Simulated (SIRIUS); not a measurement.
Crystal: AlCl.

```
Al Cl
1.0
     0.00000    2.84863    2.84863
     2.84863    0.00000    2.84863
     2.84863    2.84863    0.00000
Al Cl
1 1
Direct
  0.50000 0.50000 0.50000
  0.00000 0.00000 0.00000
```

The cell was built by a generator and needn't be a form met in nature.

Base run:

| Quantity | Value |
| --- | --- |
| Program | SIRIUS 7.10.0 |
| Functional | BLYP |
| Potentials or basis | PseudoDojo 0.4.1 PBE standard (scalar relativistic) |
| Cutoff | 807 eV |
| Density cutoff | 3227 eV |
| k mesh | 8 × 8 × 8 |
| Occupations | fermi-dirac, width 0.05 eV |
| Spin | no spin polarisation |

Its results: band gap on the k mesh 0.29 eV; pressure 9.5 GPa.

Problem. After a change of settings the same cell gave: band gap on the k mesh 0.63 eV; pressure 3.9 GPa. Which change was it?
A. functional from BLYP to APBE; libxc names from ["XC_GGA_X_B88", "XC_GGA_C_LYP"] to ["XC_GGA_X_APBE", "XC_GGA_C_APBE"]
B. functional from BLYP to AM05; libxc names from ["XC_GGA_X_B88", "XC_GGA_C_LYP"] to ["XC_GGA_X_AM05", "XC_GGA_C_AM05"]
C. functional from BLYP to revPBE; libxc names from ["XC_GGA_X_B88", "XC_GGA_C_LYP"] to ["XC_GGA_X_PBE_R", "XC_GGA_C_PBE"]
D. functional from BLYP to PW91; libxc names from ["XC_GGA_X_B88", "XC_GGA_C_LYP"] to ["XC_GGA_X_PW91", "XC_GGA_C_PW91"]

Solution. B.

Caveats: the potentials were made for another functional, which shifts forces and pressure.

Runs at the PBE level aren't shown here.

Cost: 10 timed runs behind this (inputs of 2 atoms) took 15 to 16 s of wall time each (median 16 s), on one thread of Arm Neoverse V2. Of these: AM05 single point, 16 s; PW91 single point, 16 s; APBE single point, 16 s; BLYP single point, 16 s; revPBE single point, 16 s. Each time covers all that its run computed. The hosts were shared with other jobs.
